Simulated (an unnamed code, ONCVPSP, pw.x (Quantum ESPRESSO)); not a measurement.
**W: does the ONCV potential hold in the solid?**

| Quantity | Value |
| --- | --- |
| Element | tungsten |
| Generator | ONCVPSP 4.0.1.1 (patched build) |
| Type | optimised norm-conserving Vanderbilt (ONCV) |
| Functional | PBE |
| Relativity | scalar-relativistic |
| Frozen core | [Kr] 4d10 4f14 |
| Valence charge | 14 |
| Reference configuration | 5s2 5p6 5d4 6s1.5 6p0.5 |
| Partial waves | 5s+6s: rc 2.05 bohr, ncon 4, nbas 8, qcut 7.7 1/bohr, 2 projectors; 5p+6p: rc 2.05 bohr, ncon 4, nbas 8, qcut 7.7 1/bohr, 2 projectors; 5d: rc 1.90 bohr, ncon 4, nbas 8, qcut 5 1/bohr, 2 projectors, debl 0.7 Ha |
| Local potential | polynomial inside 1.30 bohr (lpopt 4, dvloc0 0 Ha) |
| Core correction | Teter function, fcfact 4.25, rcfact 1.45 |

Atomic tests: cutoffs needed: 16 Ha and 52 Ha (the cutoffs (Ha) at which the residual kinetic energy of the hardest occupied pseudo-wave falls to 1 and 0.1 mHa per electron); ghost test: no bound ghost flagged; GHOST(+) flags only above 600 eV; configuration tests: 1 of 4 tests not solved or not reliable.

Crystal test: bcc W in pw.x 7.5, no spin, 14³ k-points, Fermi–Dirac smearing 0.01 Ry, cutoffs 125/500 Ry. The reference is all-electron LAPW (unnamed code) with the same functional, mesh and smearing; V0 and B0 come from Birch–Murnaghan fits to the pressures at five volumes. Errors are pseudo minus all-electron; Δ is the rms difference of the E(V) curves that follow from these fits, minima aligned, over ±6 % about the mean V0. Mesh and smearing are coarse, so the numbers serve the comparison and aren't converged zero-temperature values; the lattice is a test structure that the element need not adopt.

| V (Å³/atom) | P all-electron (GPa) | P pseudo (GPa) |
| --- | --- | --- |
| 15.323 | 17.51 | 13.63 |
| 15.727 | 8.35 | 4.85 |
| 16.130 | 0.30 | -2.88 |
| 16.533 | -6.79 | -9.68 |
| 16.936 | -13.02 | -15.66 |

All-electron: a0 = 3.184 Å (V0 = 16.15 Å³/atom), B0 = 300.6 GPa.

Pseudopotential: mean pressure error (GPa): -3.22; a0 (Å): 3.173; a0 error (%): -0.36; B0 error (%): +0.3; Δ (meV/atom): 11.4. Atomic configuration tests: 1 of 4 tests not solved or not reliable.

Question: At the middle volume, how do free energy and pressure move when the wave cutoff is lowered (ecutrho kept at four times it)?

Answer:

```tsv
cutoff (Ry)	shift of F (meV/atom)	shift of P (GPa)
56	+33.7	+0.39
75	+18.8	+0.04
100	+13.5	+0.14
```

The run at the middle volume (104 k-points, 8 iterations) took about 91 s on one core of a shared host (Neoverse-N1, 64 threads, 124 GiB, load 52).
